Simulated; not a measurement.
The calculation used DFT PBE, scalar-relativistic, plane waves, PAW. Settings: cutoff 420 eV, Γ-centred meshes spaced at most about 0.3 Å⁻¹, and about 0.25 Å⁻¹ or finer for metals (2π included), Gaussian smearing. No spin polarisation.

All energies are static (0 K, no zero-point motion).

Question: Order these relaxed structures of Ge2Bi2S by energy, lowest first, with the energy over the lowest of them.
A.

```cif
data_structure
_symmetry_space_group_name_H-M 'P4/mmm'
_symmetry_Int_Tables_number 123
_cell_length_a 5.5523
_cell_length_b 5.5523
_cell_length_c 5.1513
_cell_angle_alpha 90.000
_cell_angle_beta 90.000
_cell_angle_gamma 90.000
_cell_volume 158.81
loop_
_atom_site_label
_atom_site_type_symbol
_atom_site_symmetry_multiplicity
_atom_site_Wyckoff_symbol
_atom_site_fract_x
_atom_site_fract_y
_atom_site_fract_z
_atom_site_occupancy
Ge1 Ge 2 e 0.50000 0.00000 0.50000 1
Bi1 Bi 1 c 0.50000 0.50000 0.00000 1
Bi2 Bi 1 b 0.00000 0.00000 0.50000 1
S1 S 1 a 0.00000 0.00000 0.00000 1
```

B.

```cif
data_structure
_symmetry_space_group_name_H-M 'I4/mmm'
_symmetry_Int_Tables_number 139
_cell_length_a 3.8595
_cell_length_b 3.8595
_cell_length_c 16.4195
_cell_angle_alpha 90.000
_cell_angle_beta 90.000
_cell_angle_gamma 90.000
_cell_volume 244.58
loop_
_atom_site_label
_atom_site_type_symbol
_atom_site_symmetry_multiplicity
_atom_site_Wyckoff_symbol
_atom_site_fract_x
_atom_site_fract_y
_atom_site_fract_z
_atom_site_occupancy
Ge1 Ge 4 d 0.00000 0.50000 0.25000 1
Bi1 Bi 4 e 0.00000 0.00000 0.40013 1
S1 S 2 a 0.00000 0.00000 0.00000 1
```

C.

```cif
data_structure
_symmetry_space_group_name_H-M 'Cmc2_1'
_symmetry_Int_Tables_number 36
_cell_length_a 12.1016
_cell_length_b 7.3740
_cell_length_c 7.0920
_cell_angle_alpha 90.000
_cell_angle_beta 90.000
_cell_angle_gamma 90.000
_cell_volume 632.87
loop_
_atom_site_label
_atom_site_type_symbol
_atom_site_symmetry_multiplicity
_atom_site_Wyckoff_symbol
_atom_site_fract_x
_atom_site_fract_y
_atom_site_fract_z
_atom_site_occupancy
Ge1 Ge 8 b 0.15189 0.14726 0.78215 1
Bi1 Bi 8 b 0.63753 0.28293 0.67215 1
S1 S 4 a 0.50000 0.79082 0.65450 1
```

D.

```cif
data_structure
_symmetry_space_group_name_H-M 'I4/mmm'
_symmetry_Int_Tables_number 139
_cell_length_a 4.0953
_cell_length_b 4.0953
_cell_length_c 14.9793
_cell_angle_alpha 90.000
_cell_angle_beta 90.000
_cell_angle_gamma 90.000
_cell_volume 251.22
loop_
_atom_site_label
_atom_site_type_symbol
_atom_site_symmetry_multiplicity
_atom_site_Wyckoff_symbol
_atom_site_fract_x
_atom_site_fract_y
_atom_site_fract_z
_atom_site_occupancy
Ge1 Ge 4 e 0.50000 0.50000 0.32470 1
Bi1 Bi 4 e 0.50000 0.50000 0.12087 1
S1 S 2 a 0.00000 0.00000 0.00000 1
```

Answer: C (0 meV/atom), B (153 meV/atom), D (222 meV/atom), A (783 meV/atom). Forms: C Cmc2_1; B I4/mmm; D I4/mmm; A P4/mmm. Counting Bi or Ge atoms around S (for each partner element, those within 1.25 times its shortest distance or 1.15 times the sum of covalent radii, where it is the nearest in units of that sum or under 1.3; the shortest distance is added where it exceeds 1.18 times the sum of covalent radii): C has S 2; B has S 8 from 3.2 Å; D has S 2; A has S 2. All come from invented guesses.

These runs have no spin–orbit coupling, which can matter for Bi. Cells relaxed within their symmetry can be saddle points. Some types were kept out of the candidates beforehand, so the set may lack a known form.
